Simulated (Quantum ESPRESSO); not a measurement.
# Tuning the work function of Au(111), part 5 of 12

Aim: how a monolayer of each of several elements shifts the work function of Au(111).

Quantum ESPRESSO 7.5; plane-wave DFT, PBE, GBRV ultrasoft pseudopotentials.

So far. Step 6 (Relaxing the ions, Li overlayer): The relaxation lowers the energy by 9 meV an atom. On the free atoms the largest force ends at 0.010 eV/Å. Step 7 (SCF with pw.x, Li overlayer, with startingpot = atomic): The message is a late symptom: the SCF loop had diverged, with an estimated accuracy of 1.37e+04 Ry in its last cycle.

## (9) Self-consistent run, Li overlayer

The run with open boundaries is repeated, now from the density of the periodic run.

Input file Li.esm.in:

```
&control
  prefix = 'Li.esm'
  outdir = './out'
  pseudo_dir = './pseudo'
  calculation = 'scf'
  tprnfor = .true.
/
&system
  ibrav = 0
  nat = 6
  ntyp = 2
  ecutwfc = 40
  ecutrho = 200
  occupations = 'smearing'
  smearing = 'mv'
  degauss = 0.02
  assume_isolated = 'esm'
  esm_bc = 'bc1'
/
&electrons
  conv_thr = 1e-07
  mixing_beta = 0.4
  electron_maxstep = 120
  mixing_mode = 'local-TF'
  startingpot = 'file'
/
ATOMIC_SPECIES
  Au  196.9666  au_pbe_v1.uspp.F.UPF
  Li  6.9400  li_pbe_v1.4.uspp.F.UPF
CELL_PARAMETERS angstrom
  2.88499566724111 0.00000000000000 0.00000000000000
  1.44249783362056 2.49847953763884 0.00000000000000
  0.00000000000000 0.00000000000000 28.42235639317470
ATOMIC_POSITIONS crystal
  Au  0.666666666700 0.666666666700 -0.205385742600
  Au  0.000000000000 0.000000000000 -0.122507705800
  Au  0.333333333300 0.333333333300 -0.039629669000
  Au  0.666666666700 0.666666666700 0.046379054800
  Au  0.000000000000 0.000000000000 0.134748036700
  Li  0.333333333300 0.333333333300 0.205385742600
K_POINTS automatic
  12 12 1 0 0 0
```

The run is started by

```bash
$ cp -r out/Li.esm.pre.save out/Li.esm.save
$ OMP_NUM_THREADS=1 mpirun -n 4 pw.x -nk 4 -in Li.esm.in > Li.esm.out
```

Log:

```text
[banner, memory and clock lines left out]
Program PWSCF v.7.5 starts
[citation notice left out]

[...]
Message from routine setup:
[...]
bravais-lattice index     =            0
     lattice parameter (alat)  =       5.4519  a.u.
     unit-cell volume          =    1382.5398 (a.u.)^3
     number of atoms/cell      =            6
     number of atomic types    =            2
     number of electrons       =        58.00
     number of Kohn-Sham states=           35
     kinetic-energy cutoff     =      40.0000  Ry
     charge density cutoff     =     200.0000  Ry
     scf convergence threshold =      1.0E-07
     mixing beta               =       0.4000
     number of iterations used =            8  local-TF  mixing
     Exchange-correlation=  SLA  PW   PBX  PBC
                           (   1   4   3   4   0   0   0)

     Effective Screening Medium Method
     Boundary Conditions: Vacuum-Slab-Vacuum
     total charge in unit cell        =   0.0000
     grid points for fit at edges     =        4

[...]
PseudoPot. # 1 for Au read from file:
     ./pseudo/au_pbe_v1.uspp.F.UPF
     Pseudo is Ultrasoft + core correction, Zval = 11.0
     Generated by new atomic code, or converted to UPF format
     Using radial grid of  985 points,  7 beta functions with:
                l(1) =   0
                l(2) =   0
                l(3) =   1
                l(4) =   1
                l(5) =   2
                l(6) =   2
                l(7) =   3
     Q(r) pseudized with  6 coefficients,  rinner =    1.900   1.900   1.900
                                                       1.900   1.900   1.900
                                                       1.900

     PseudoPot. # 2 for Li read from file:
     ./pseudo/li_pbe_v1.4.uspp.F.UPF
     Pseudo is Ultrasoft, Zval =  3.0
     Generated by new atomic code, or converted to UPF format
     Using radial grid of  751 points,  5 beta functions with:
                l(1) =   0
                l(2) =   0
                l(3) =   0
                l(4) =   1
                l(5) =   1
     Q(r) pseudized with 10 coefficients,  rinner =    1.150   1.150   1.150

     atomic species   valence    mass     pseudopotential
     Au               11.00   196.96660     Au( 1.00)
     Li                3.00     6.94000     Li( 1.00)

      6 Sym. Ops. (no inversion) found

[...]
number of k points=    19  Marzari-Vanderbilt smearing, width (Ry)=  0.0200
[...]
Dense  grid:    66193 G-vectors     FFT dimensions: (  25,  25, 243)

     Smooth grid:    46885 G-vectors     FFT dimensions: (  24,  24, 225)

     Check: negative core charge=   -0.000006

     The initial density is read from file :
     ./out/Li.esm.save/charge-density

     negative rho (up, down):  5.914E-05 0.000E+00
     Starting wfcs are   50 randomized atomic wfcs

     per-process dynamical memory:    76.1 Mb

     Self-consistent Calculation

     iteration #  1     ecut=    40.00 Ry     beta= 0.40
     Davidson diagonalization with overlap
     c_bands:  4 eigenvalues not converged
     c_bands:  2 eigenvalues not converged
     c_bands:  3 eigenvalues not converged
     c_bands:  3 eigenvalues not converged
     c_bands:  3 eigenvalues not converged
     ethr =  1.00E-05,  avg # of iterations = 38.9

     negative rho (up, down):  1.189E-03 0.000E+00

     total energy              =    -589.40312278 Ry
     estimated scf accuracy    <       0.90578190 Ry

     iteration #  2     ecut=    40.00 Ry     beta= 0.40
[...]
negative rho (up, down):  3.469E-03 0.000E+00

[...]
total energy              =    -589.38883581 Ry
     estimated scf accuracy    <       0.35457646 Ry

     iteration #  3     ecut=    40.00 Ry     beta= 0.40
[...]
negative rho (up, down):  1.695E-03 0.000E+00

[...]
total energy              =    -589.39763936 Ry
     estimated scf accuracy    <       0.03358613 Ry

     iteration #  4     ecut=    40.00 Ry     beta= 0.40
[...]
c_bands:  2 eigenvalues not converged
[...]
negative rho (up, down):  1.014E-03 0.000E+00

[...]
total energy              =    -589.39859002 Ry
     estimated scf accuracy    <       0.01492455 Ry

     iteration #  5     ecut=    40.00 Ry     beta= 0.40
[...]
c_bands:  1 eigenvalues not converged
     c_bands:  1 eigenvalues not converged
     c_bands:  1 eigenvalues not converged
[...]
negative rho (up, down):  7.150E-04 0.000E+00

[...]
total energy              =    -589.39931931 Ry
     estimated scf accuracy    <       0.00120327 Ry

     iteration #  6     ecut=    40.00 Ry     beta= 0.40
[...]
c_bands:  1 eigenvalues not converged
     c_bands:  2 eigenvalues not converged
     c_bands:  1 eigenvalues not converged
     c_bands:  1 eigenvalues not converged
[...]
negative rho (up, down):  4.797E-04 0.000E+00

[...]
total energy              =    -589.39979460 Ry
     estimated scf accuracy    <       0.00215330 Ry

[...]
iteration # 28     ecut=    40.00 Ry     beta= 0.40
[...]
negative rho (up, down):  6.858E-05 0.000E+00

[...]
total energy              =    -589.40028062 Ry
     estimated scf accuracy    <       0.00000128 Ry

     iteration # 29     ecut=    40.00 Ry     beta= 0.40
[...]
negative rho (up, down):  6.629E-05 0.000E+00

[...]
total energy              =    -589.40028632 Ry
     estimated scf accuracy    <       0.00000034 Ry

     iteration # 30     ecut=    40.00 Ry     beta= 0.40
[...]
negative rho (up, down):  6.167E-05 0.000E+00

[...]
total energy              =    -589.40029421 Ry
     estimated scf accuracy    <       0.00000014 Ry

     iteration # 31     ecut=    40.00 Ry     beta= 0.40
[...]
negative rho (up, down):  5.831E-05 0.000E+00

[...]
End of self-consistent calculation

          k = 0.0000 0.0000 0.0000 (  6025 PWs)   bands (ev):

   -50.9400 -13.8275 -13.0891 -12.2615 -11.6789 -11.5795  -9.4153  -9.1732
    -8.9987  -8.9987  -8.9851  -8.9118  -8.9118  -8.8417  -8.8417  -8.7409
    -8.7409  -8.5761  -8.5761  -8.1432  -7.5466  -7.5466  -7.5215  -7.5215
    -7.2551  -7.2551  -6.8450  -6.8450  -6.6833  -6.4726  -6.4726  -5.0736
    -4.5253  -1.5316  -0.6331

          k = 0.0000 0.0962 0.0000 (  6013 PWs)   bands (ev):

   -50.9384 -13.6146 -12.8784 -12.0510 -11.4783 -11.3914  -9.4242  -9.2862
    -9.0985  -9.0832  -8.9706  -8.8659  -8.8504  -8.8027  -8.7613  -8.7130
    -8.6315  -8.6139  -8.4508  -8.4031  -7.7675  -7.6720  -7.6037  -7.5106
    -7.3971  -7.2435  -7.0895  -6.8418  -6.6949  -6.4633  -5.8988  -4.7700
    -3.9925  -1.3721  -0.5114

[...]
the Fermi energy is    -4.3601 ev

!    total energy              =    -589.40029990 Ry
     estimated scf accuracy    <       0.00000002 Ry
     smearing contrib. (-TS)   =      -0.00117660 Ry
     internal energy E=F+TS    =    -589.39912330 Ry

     The total energy is F=E-TS. E is the sum of the following terms:
     one-electron contribution =   13224.93748970 Ry
     hartree contribution      =   -6585.54086969 Ry
     xc contribution           =    -314.63086616 Ry
     ewald contribution        =   -6914.16487714 Ry

     convergence has been achieved in  31 iterations

     negative rho (up, down):  5.831E-05 0.000E+00

     Forces acting on atoms (cartesian axes, Ry/au):

     atom    1 type  1   force =     0.00000000    0.00000000   -0.01750595
     atom    2 type  1   force =     0.00000000    0.00000000    0.00544330
     atom    3 type  1   force =     0.00000000    0.00000000    0.01253487
     atom    4 type  1   force =     0.00000000    0.00000000    0.00006300
     atom    5 type  1   force =     0.00000000    0.00000000    0.00028950
     atom    6 type  2   force =     0.00000000    0.00000000   -0.00010034

     Total force =     0.022211     Total SCF correction =     0.001159

[...]
```

Elapsed: 2 min, on 4 MPI ranks of Arm Neoverse V1, shared host; peak memory 0.81 GiB.

This step gave:

- free energy: -8019.1996 eV
- Fermi energy: -4.360 eV
- vacuum line at the lower end of the cell, over the Fermi level: 5.090 eV
- vacuum line at the upper end of the cell, over the Fermi level: 3.630 eV

The potential energy, planar mean oscillates, so the rows of the table below give means over windows of 1.17 Å about each position, cut where the curve ends. Its maxima inside the range that stand out by 2 % of the span (Å: eV): -5.8: -1.97, -4.7: 0.342, -3.5: -2.22, -2.3: 0.265, -1.2: -2.17, 0.1: 0.912, 1.3: -2.10, 2.6: 1.20, 3.9: -2.14, 5.0: 0.0677. Its minima: -6.2: -2.64, -5.4: -2.82, -4.0: -3.05, -3.0: -3.06, -1.5: -2.99, -0.7: -2.99, 0.9: -2.89, 1.8: -2.91, 3.4: -3.01, 4.3: -2.95, 6.0: -3.65.

Electrostatic potential energy of an electron; zero at the Fermi level. Potential energy, planar mean against z; means over each step:

z (Å), potential energy, planar mean (eV) and a bar from the least value:
```
   -13.57       5.09 ##############################
   -12.40       5.09 ##############################
   -11.23       5.09 ##############################
   -10.06       5.09 ##############################
    -8.89       5.07 ##############################
    -7.72       4.56 ############################
    -6.55      -0.67 #######
    -5.38      -1.95 ##
    -4.21      -1.63 ####
    -3.04      -2.20 #
    -1.87      -1.57 ####
    -0.70      -2.12 ##
     0.47      -1.05 ######
     1.64      -2.24 #
     2.81      -0.56 ########
     3.98      -2.57 
     5.15      -1.30 #####
     6.32      -1.81 ###
     7.49       2.50 ####################
     8.66       3.48 ########################
     9.83       3.61 ########################
    11.00       3.63 ########################
    12.17       3.63 ########################
    13.34       3.63 ########################
```

The covered face stands at 3.63 eV against 5.33 eV when clean.

Inside the slab this potential holds the local part of the pseudopotentials, which can be repulsive at the nuclei; only its value in the vacuum has a meaning of its own.

## (10) Projections on atomic orbitals, Li overlayer

Input file Li.pdos.in:

```
&projwfc
  prefix = 'Li.esm'
  outdir = './out'
  filpdos = 'Li.pdos'
  Emin = -12.36
  Emax = -0.36
  DeltaE = 0.1
  ngauss = 0
  degauss = 0.01
/
```

The run is started by

```bash
$ OMP_NUM_THREADS=1 mpirun -n 4 projwfc.x -in Li.pdos.in > Li.pdos.out
```

Log:

```text
[banner, memory and clock lines left out]
Program PROJWFC v.7.5 starts

          URL

     ./out/Li.esm.save/

     IMPORTANT: XC functional enforced from input :
     Exchange-correlation= PBE
                           (   1   4   3   4   0   0   0)
     Any further DFT definition will be discarded
     Please, verify this is what you really want

     Check: negative core charge=   -0.000006

     negative rho (up, down):  5.831E-05 0.000E+00

     Gaussian broadening (read from input): ngauss,degauss=   0    0.010000

     Calling projwave ....
     one sub-group per band group will be used

     linear algebra parallelized on   4 procs

  Problem Sizes
  natomwfc =           50
  nx       =           25
  nbnd     =           35
  nkstot   =           19
  npwx     =         1511
  nkb      =          134

     Atomic states used for projection
     (read from pseudopotential files):

     state #   1: atom   1 (Au ), wfc  1 (l=2 m= 1)
     state #   2: atom   1 (Au ), wfc  1 (l=2 m= 2)
     state #   3: atom   1 (Au ), wfc  1 (l=2 m= 3)
     state #   4: atom   1 (Au ), wfc  1 (l=2 m= 4)
     state #   5: atom   1 (Au ), wfc  1 (l=2 m= 5)
     state #   6: atom   1 (Au ), wfc  2 (l=0 m= 1)
     state #   7: atom   1 (Au ), wfc  3 (l=1 m= 1)
     state #   8: atom   1 (Au ), wfc  3 (l=1 m= 2)
     state #   9: atom   1 (Au ), wfc  3 (l=1 m= 3)
     state #  10: atom   2 (Au ), wfc  1 (l=2 m= 1)
     state #  11: atom   2 (Au ), wfc  1 (l=2 m= 2)
     state #  12: atom   2 (Au ), wfc  1 (l=2 m= 3)
     state #  13: atom   2 (Au ), wfc  1 (l=2 m= 4)
     state #  14: atom   2 (Au ), wfc  1 (l=2 m= 5)
     state #  15: atom   2 (Au ), wfc  2 (l=0 m= 1)
     state #  16: atom   2 (Au ), wfc  3 (l=1 m= 1)
     state #  17: atom   2 (Au ), wfc  3 (l=1 m= 2)
     state #  18: atom   2 (Au ), wfc  3 (l=1 m= 3)
     state #  19: atom   3 (Au ), wfc  1 (l=2 m= 1)
     state #  20: atom   3 (Au ), wfc  1 (l=2 m= 2)
     state #  21: atom   3 (Au ), wfc  1 (l=2 m= 3)
     state #  22: atom   3 (Au ), wfc  1 (l=2 m= 4)
     state #  23: atom   3 (Au ), wfc  1 (l=2 m= 5)
     state #  24: atom   3 (Au ), wfc  2 (l=0 m= 1)
     state #  25: atom   3 (Au ), wfc  3 (l=1 m= 1)
     state #  26: atom   3 (Au ), wfc  3 (l=1 m= 2)
     state #  27: atom   3 (Au ), wfc  3 (l=1 m= 3)
     state #  28: atom   4 (Au ), wfc  1 (l=2 m= 1)
     state #  29: atom   4 (Au ), wfc  1 (l=2 m= 2)
     state #  30: atom   4 (Au ), wfc  1 (l=2 m= 3)
     state #  31: atom   4 (Au ), wfc  1 (l=2 m= 4)
     state #  32: atom   4 (Au ), wfc  1 (l=2 m= 5)
     state #  33: atom   4 (Au ), wfc  2 (l=0 m= 1)
     state #  34: atom   4 (Au ), wfc  3 (l=1 m= 1)
     state #  35: atom   4 (Au ), wfc  3 (l=1 m= 2)
     state #  36: atom   4 (Au ), wfc  3 (l=1 m= 3)
     state #  37: atom   5 (Au ), wfc  1 (l=2 m= 1)
     state #  38: atom   5 (Au ), wfc  1 (l=2 m= 2)
     state #  39: atom   5 (Au ), wfc  1 (l=2 m= 3)
     state #  40: atom   5 (Au ), wfc  1 (l=2 m= 4)
     state #  41: atom   5 (Au ), wfc  1 (l=2 m= 5)
     state #  42: atom   5 (Au ), wfc  2 (l=0 m= 1)
     state #  43: atom   5 (Au ), wfc  3 (l=1 m= 1)
     state #  44: atom   5 (Au ), wfc  3 (l=1 m= 2)
     state #  45: atom   5 (Au ), wfc  3 (l=1 m= 3)
     state #  46: atom   6 (Li ), wfc  1 (l=0 m= 1)
     state #  47: atom   6 (Li ), wfc  2 (l=0 m= 1)
     state #  48: atom   6 (Li ), wfc  3 (l=1 m= 1)
     state #  49: atom   6 (Li ), wfc  3 (l=1 m= 2)
     state #  50: atom   6 (Li ), wfc  3 (l=1 m= 3)

[... projections of each state ...]
Lowdin Charges:

     Atom #   1: total charge =  10.9742, s =  0.5097,
     Atom #   1: total charge =  10.9742, p =  0.8054, pz=  0.1788, px=  0.3133, py=  0.3133,
     Atom #   1: total charge =  10.9742, d =  9.6590, dz2=  1.9410, dxz=  1.9492, dyz=  1.9492, dx2-y2=  1.9098, dxy=  1.9098,
     Atom #   2: total charge =  10.9996, s =  0.4094,
     Atom #   2: total charge =  10.9996, p =  0.9538, pz=  0.3221, px=  0.3159, py=  0.3159,
     Atom #   2: total charge =  10.9996, d =  9.6364, dz2=  1.9053, dxz=  1.9422, dyz=  1.9422, dx2-y2=  1.9234, dxy=  1.9234,
     Atom #   3: total charge =  10.9988, s =  0.4063,
     Atom #   3: total charge =  10.9988, p =  0.9591, pz=  0.3155, px=  0.3218, py=  0.3218,
     Atom #   3: total charge =  10.9988, d =  9.6333, dz2=  1.9054, dxz=  1.9411, dyz=  1.9411, dx2-y2=  1.9229, dxy=  1.9229,
     Atom #   4: total charge =  11.0078, s =  0.4235,
     Atom #   4: total charge =  11.0078, p =  0.9470, pz=  0.2972, px=  0.3249, py=  0.3249,
     Atom #   4: total charge =  11.0078, d =  9.6372, dz2=  1.9100, dxz=  1.9434, dyz=  1.9434, dx2-y2=  1.9202, dxy=  1.9202,
     Atom #   5: total charge =  11.0275, s =  0.4516,
     Atom #   5: total charge =  11.0275, p =  0.9669, pz=  0.3025, px=  0.3322, py=  0.3322,
     Atom #   5: total charge =  11.0275, d =  9.6091, dz2=  1.8840, dxz=  1.9409, dyz=  1.9409, dx2-y2=  1.9216, dxy=  1.9216,
     Atom #   6: total charge =   2.9467, s =  2.1965,
     Atom #   6: total charge =   2.9467, p =  0.7502, pz=  0.2501, px=  0.2500, py=  0.2500,
     Atom #   6: total charge =   2.9467, d =  0.0000, dz2=  0.0000, dxz=  0.0000, dyz=  0.0000, dx2-y2=  0.0000, dxy=  0.0000,
     Spilling Parameter:   0.0008

Note: The following floating-point exceptions are signalling: IEEE_DIVIDE_BY_ZERO IEEE_UNDERFLOW_FLAG
Note: The following floating-point exceptions are signalling: IEEE_DIVIDE_BY_ZERO IEEE_UNDERFLOW_FLAG
Note: The following floating-point exceptions are signalling: IEEE_DIVIDE_BY_ZERO IEEE_UNDERFLOW_FLAG
Note: The following floating-point exceptions are signalling: IEEE_DIVIDE_BY_ZERO IEEE_UNDERFLOW_FLAG
```

The job ended after 1.5 s (4 MPI ranks; peak memory 0.13 GiB; 6 s of CPU time).

Projected DOS an atom over height of the atomic layer and energy from the Fermi level. Columns are the atomic layers from the bottom up.

Ten even steps from '0' (0.03 states/eV) to '9' (3.06 states/eV), each cell a mean:
```
111012
000001
100101
111111
000000
100000
111110
343210
888630
855750
945860
646580
955690
899790
567690
556680
344550
475540
255430
122100
011000
000000
```
Columns: height of the atomic layer (Å) from -5.84 to 5.84 (not evenly spaced); rows upwards: energy from the Fermi level (eV) from -8.00 to 1.40.

The atomic orbitals miss 0.1 % of the occupied states; for empty states the projections can miss much more.

[end of part 5 of 12]

[Logs are printed without paths, hosts, clocks, repeated set-up lines and the standing remarks that a program may print on its own settings, such as how far it seeks lower states.]

[Hosts, paths, dates, database ids (printed as entryN), source tags and the programs' standing remarks are cut or masked in the printed files.]

[Maps of the electrostatic potential energy from the unnamed code leave out the sawtooth potential of an applied field or a dipole correction, so their vacuum need not be flat; planar profiles and work functions include it.]
